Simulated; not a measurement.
Theory: DFT PBE, scalar-relativistic, plane waves, PAW. All cells share a 420 eV cutoff and Γ-centred k meshes spaced about 0.3 Å⁻¹ or finer (0.25 for metals, 2π included). No spin polarisation.

All energies are static (0 K, no zero-point motion).

Compare these two cells of Si5PdW2, each relaxed at this level.

A.

```cif
data_structure
_symmetry_space_group_name_H-M 'P4/mmm'
_symmetry_Int_Tables_number 123
_cell_length_a 3.2458
_cell_length_b 3.2458
_cell_length_c 10.6919
_cell_angle_alpha 90.000
_cell_angle_beta 90.000
_cell_angle_gamma 90.000
_cell_volume 112.64
loop_
_atom_site_label
_atom_site_type_symbol
_atom_site_symmetry_multiplicity
_atom_site_Wyckoff_symbol
_atom_site_fract_x
_atom_site_fract_y
_atom_site_fract_z
_atom_site_occupancy
Si1 Si 2 h 0.50000 0.50000 0.87758 1
Si2 Si 2 g 0.00000 0.00000 0.74951 1
Si3 Si 1 b 0.00000 0.00000 0.50000 1
Pd1 Pd 1 a 0.00000 0.00000 0.00000 1
W1 W 2 h 0.50000 0.50000 0.64180 1
```

B.

```cif
data_structure
_symmetry_space_group_name_H-M 'P4/mmm'
_symmetry_Int_Tables_number 123
_cell_length_a 3.2394
_cell_length_b 3.2394
_cell_length_c 10.7812
_cell_angle_alpha 90.000
_cell_angle_beta 90.000
_cell_angle_gamma 90.000
_cell_volume 113.13
loop_
_atom_site_label
_atom_site_type_symbol
_atom_site_symmetry_multiplicity
_atom_site_Wyckoff_symbol
_atom_site_fract_x
_atom_site_fract_y
_atom_site_fract_z
_atom_site_occupancy
Si1 Si 2 h 0.50000 0.50000 0.86598 1
Si2 Si 2 h 0.50000 0.50000 0.61953 1
Si3 Si 1 b 0.00000 0.00000 0.50000 1
Pd1 Pd 1 a 0.00000 0.00000 0.00000 1
W1 W 2 g 0.00000 0.00000 0.73061 1
```

Task: Which would you expect to be lower, and how large is the difference?

Result: A is lower, by 87 meV/atom. A has space group P4/mmm (No. 123), 14.1 Å³/atom and no gap on its mesh; B has space group P4/mmm (No. 123), 14.1 Å³/atom and no gap. Counting Si atoms around Pd and W (those within 1.25 times the shortest such distance or 1.15 times the sum of covalent radii), A has Pd 10, W 9 and B has Pd 8, W 9. In A, Si on a site of symmetry 4mm is surrounded by 1 W at 2.52 Å, 5 Si at 2.62–2.67 Å, 4 Pd at 2.64 Å and 4 Si at 3.25 Å; Pd is surrounded by 10 Si at 2.64–2.68 Å and 4 Pd at 3.25 Å; around W lie 5 Si at 2.52–2.57 Å, 4 Si at 2.75 Å, 1 W at 3.03 Å and 4 W at 3.25 Å; 2 more sites not described. In B, around Si on a site of symmetry 4mm lie 1 Si at 2.66 Å, 4 Pd at 2.71 Å, 4 W at 2.72 Å, 1 Si at 2.89 Å and 4 Si at 3.24 Å; Pd is surrounded by 8 Si at 2.71 Å, 2 W at 2.90 Å and 4 Pd at 3.24 Å; around W lie 9 Si at 2.49–2.72 Å, 1 Pd at 2.90 Å and 4 W at 3.24 Å; 2 more sites not described. Both come from trial cells of a structure search.

Spin–orbit coupling, which can matter for W, is left out. Trial moments fell under 0.15 μB along the way in P4/mmm; another start might hold them. With atoms moved at random, A and B came back.

Wall time of the runs, where recorded: PBE single point (2 runs, 8 atoms), 21 to 23 s each on one thread; PBE cell relaxation (2 runs, 8 atoms), 3.1 to 3.2 min each on one thread; PBE phonon run, 11 min on 3 threads. They ran on Intel Xeon at 2.7 GHz. Launch command of the longest: `dft run input.yaml --threads 3 --pin off --max-ram 7680MiB --backend cpu --events-out ev --progress --plain --runs-dir out`. This isn't a like-for-like benchmark. The hosts were shared, so the times are rough. The program was a development build.
